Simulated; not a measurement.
Theory: DFT PBE, scalar-relativistic, plane waves, PAW. All cells share a 420 eV cutoff and Γ-centred k meshes spaced at most about 0.3 Å⁻¹ (about 0.25 or finer for metals, 2π included). No spin polarisation.

All energies are static (0 K, no zero-point motion).

Compare these two cells of Cd2Se3S, each relaxed at this level.

A.

Space group P-3m1 (No. 164). a = 5.272 Å, b = 5.272 Å, c = 6.235 Å, α = 90.00°, β = 90.00°, γ = 120.00°
```csv
atom,site,symmetry,x,y,z
Cd,2d,3m.,0.3333,0.6667,0.4138
Se,3e,.2/m.,0.5000,0.5000,0.0000
S,1b,-3m.,0.0000,0.0000,0.5000
```

B.

Space group P-4m2 (No. 115). a = 3.778 Å, b = 3.778 Å, c = 11.641 Å, α = 90.00°, β = 90.00°, γ = 90.00°
| atom | site | symmetry | x | y | z |
| --- | --- | --- | --- | --- | --- |
| Cd | 2g | 2mm. | 0.0000 | 0.5000 | 0.5953 |
| Se | 1b | -4m2 | 0.5000 | 0.5000 | 0.0000 |
| Se | 2g | 2mm. | 0.0000 | 0.5000 | 0.3515 |
| S | 1a | -4m2 | 0.0000 | 0.0000 | 0.0000 |

Task: Which is lower in energy, and by how much?

Result: B is lower, by 264 meV/atom. A has space group P-3m1 (No. 164), 25.0 Å³/atom and no gap on its mesh; B has space group P-4m2 (No. 115), 27.7 Å³/atom and no gap. Counting S or Se atoms around Cd (for each partner element, those within 1.25 times its shortest distance or 1.15 times the sum of covalent radii, where it is the nearest in units of that sum or under 1.3), A has Cd 6 and B has Cd 5. A holds Se–Se nets (shortest 2.64 Å); in B the shortest Se–Se distance is 3.78 Å. In A, around Cd lie 3 Se at 3.00 Å, 3 S at 3.09 Å and 3 Cd at 3.23 Å; Se has 4 Se at 2.64 Å and 2 Cd at 3.00 Å; S has 6 Cd at 3.09 Å. In B, around Cd lie 5 Se at 2.74–2.84 Å; around Se on a site of symmetry -4m2 lie 4 S at 2.67 Å; S is surrounded by 4 Se at 2.67 Å; 1 more site not described. Both come from invented guesses.

No dispersion correction is applied, so the spacing and binding between layers, chains or molecules are poorly described (P-4m2), and this can change margins and order among such cells. Cells relaxed within their symmetry can be saddle points.
